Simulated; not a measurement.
Relaxed sheet of LuBi:

```
CELL_PARAMETERS angstrom
4.22209 0.00000 0.00000
0.00000 4.22209 0.00000
0.00000 0.00000 28.00000
ATOMIC_POSITIONS crystal
Lu 0.00000 0.00000 0.50007
Bi 0.50000 0.50000 0.49993
```

Computed with DFT PBE+D3(BJ), scalar-relativistic, plane waves, PAW. Settings: cutoff 420 eV, Γ-centred mesh 10×10×1 on the computed 2-atom cell, Gaussian smearing of 0.10 eV; no spin polarisation. No periodic images along c.

Atoms relax at each strain; gaps are the least on the k mesh and, where one was run, the band path; stress is positive in compression; a small gap beside an unstrained semimetal counts as not resolved, since a crossing can lie between the k points. Unstrained, the gap is none (metal or semimetal) and the thickness 0.004 Å.

Q: How does it respond to strain along x (y held)?

A: 
```
strain (%)  ΔE (meV/cell)  σxx (N/m)  σyy (N/m)                        gap  thickness (Å)
        -2           10.9       0.98       0.69  none (metal or semimetal)          0.004
        +2           10.0      -0.85      -0.61  none (metal or semimetal)          0.004
        +5           57.2      -1.96      -1.40  none (metal or semimetal)          0.004
```

Spin-orbit coupling is left out, which matters for the bands of heavy elements. The sheet is a generated trial structure of the square type, which may not exist.

The stresses at ±2 % give C11 = 46 N/m along the strain and C12 = 32 N/m across it. The energy's curvature, (ΔE₊ + ΔE₋)/(ε²·A) with A = 17.83 Å², gives 47 N/m for C11.

Wall-clock times with 2 atoms in the input, where recorded: PBE+D3(BJ) cell relaxation, 33 s; PBE+D3(BJ) relaxation (3 runs), 57 to 62 s each. They ran on 2 threads of Arm Neoverse V1. Launch command: `dft run input.yaml --threads 2 --pin off --max-ram 5632MiB --backend cpu --events-out ev --progress --plain --runs-dir out`. This isn't a like-for-like benchmark. The hosts were shared, and the program was a development build.
